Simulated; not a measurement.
Computed with DFT PBE, scalar-relativistic, plane waves, PAW. All cells share a 420 eV cutoff and Γ-centred k meshes spaced at most about 0.3 Å⁻¹ (about 0.25 or finer for metals, 2π included). No spin polarisation.

Temperature and zero-point effects are left out.

Two forms of PdPtSe4 were relaxed alike.

A.

```
CELL_PARAMETERS angstrom
3.79321 0.00000 0.00000
-1.89660 3.28501 0.00000
0.00000 0.00000 10.30540
ATOMIC_POSITIONS crystal
Pd 0.00000 0.00000 0.50000
Pt 0.00000 0.00000 0.00000
Se 0.33333 0.66667 0.12518
Se 0.33333 0.66667 0.62470
Se 0.66667 0.33333 0.37530
Se 0.66667 0.33333 0.87482
```

B.

```
CELL_PARAMETERS angstrom
2.82183 -3.67471 0.00000
2.82183 3.67471 0.00000
-0.17977 0.00000 11.64029
ATOMIC_POSITIONS crystal
Pd 0.00000 0.00000 0.00000
Pt 0.50000 0.50000 0.00000
Se 0.24687 0.74431 0.85677
Se 0.74431 0.24687 0.85677
Se 0.75313 0.25568 0.14323
Se 0.25568 0.75313 0.14323
```

Question: Which form is favoured at zero pressure, and by what margin per atom?

Answer: A is lower, by 100 meV/atom. A has space group P-3m1 (No. 164), 21.4 Å³/atom and no gap on its mesh; B has space group C2/m (No. 12), 40.2 Å³/atom and no gap. Counting Se atoms around Pd and Pt (those within 1.25 times the shortest such distance or 1.15 times the sum of covalent radii, 1.27 where that leaves under three), A has Pd 6, Pt 6 and B has Pd 4, Pt 4. Both come from invented guesses.

No dispersion correction is applied, so the spacing and binding between layers, chains or molecules are poorly described (P-3m1, C2/m), and this can change margins and order among such cells. Spin–orbit coupling, which can matter for Pt, is left out. Cells relaxed within their symmetry can be saddle points.
